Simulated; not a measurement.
Computed with an electronic-structure code, DFT PBE, scalar-relativistic, plane waves, PAW. Cutoff 420 eV, Γ-centred meshes of about 0.25 Å⁻¹ or finer for metals and 0.3 Å⁻¹ for insulators (2π included), Gaussian smearing. No spin polarisation.

All energies are static (0 K, no zero-point motion).

Two forms of Ta2SiN2 were relaxed alike.

A.

```yaml
crystal:
  lattice:
    - [3.76920, 0.00000, 0.00000]
    - [0.00000, 4.29287, 0.00000]
    - [0.00000, 0.00000, 8.62643]
  atoms:
    - { symbol: Ta, position: [0.00000, 0.50000, 0.44096] }
    - { symbol: Ta, position: [0.50000, 0.00000, 0.55903] }
    - { symbol: Ta, position: [0.00000, 0.00000, 0.20734] }
    - { symbol: Ta, position: [0.50000, 0.50000, 0.79266] }
    - { symbol: Si, position: [0.00000, 0.50000, 0.99673] }
    - { symbol: Si, position: [0.50000, 0.00000, 0.00327] }
    - { symbol: N, position: [0.00000, 0.50000, 0.20701] }
    - { symbol: N, position: [0.50000, 0.00000, 0.79299] }
    - { symbol: N, position: [0.00000, 0.00000, 0.45931] }
    - { symbol: N, position: [0.50000, 0.50000, 0.54069] }
```

B.

```yaml
crystal:
  lattice:
    - [0.00000, 2.07915, 7.42512]
    - [2.05916, 0.00000, 7.42512]
    - [2.05916, 2.07915, 0.00000]
  atoms:
    - { symbol: Ta, position: [0.67792, 0.67792, 0.32208] }
    - { symbol: Ta, position: [0.32208, 0.32208, 0.67792] }
    - { symbol: Si, position: [0.00000, 0.00000, 0.00000] }
    - { symbol: N, position: [0.06654, 0.06654, 0.43346] }
    - { symbol: N, position: [0.43346, 0.43346, 0.06654] }
```

**Question.** Which is lower in energy, and by how much?

**Answer.** B is lower, by 11 meV/atom. A has space group Pmmn (No. 59), 14.0 Å³/atom and no gap on its mesh; B has space group F222 (No. 22), 12.7 Å³/atom and no gap. Counting N atoms around Si and Ta (those within 1.25 times the shortest such distance or 1.15 times the sum of covalent radii; a slash parts the counts of unlike sites), A has Ta 3/5, Si 1 and B has Ta 2, Si 4. The denser one is the lower, and pressure would at first widen the difference. Both come from trial cells of a structure search, whose lowest cell (P6_3/mmc, 13.4 Å³/atom) lies 22 meV/atom below the lower of the two.

The k mesh leaves some 4 meV/atom of noise in the energy of each metallic cell. These runs have no spin–orbit coupling, which can matter for Ta. A magnetic state wasn't ruled out in cells without spin, among them F222. Trial moments fell under 0.15 μB along the way in Pmmn and F222; another start might hold them. Cells relaxed within their symmetry can be saddle points. Some candidate types were left out of the draw beforehand, so a known form may be missing.

Wall-clock times with 5 to 10 atoms in the input, where recorded: PBE single point (4 runs), 58 s to 1.8 min each; PBE cell relaxation (3 runs), 6 to 11 min each. They ran on one thread of Intel Xeon at 2.5 GHz (Skylake/Cascade Lake). Launch command: `dft run input.yaml --threads 1 --pin off --max-ram 2560MiB --backend cpu --events-out ev --progress --plain --runs-dir out`. Each time covers all that its run computed. The hosts were shared, and the program was a development build.
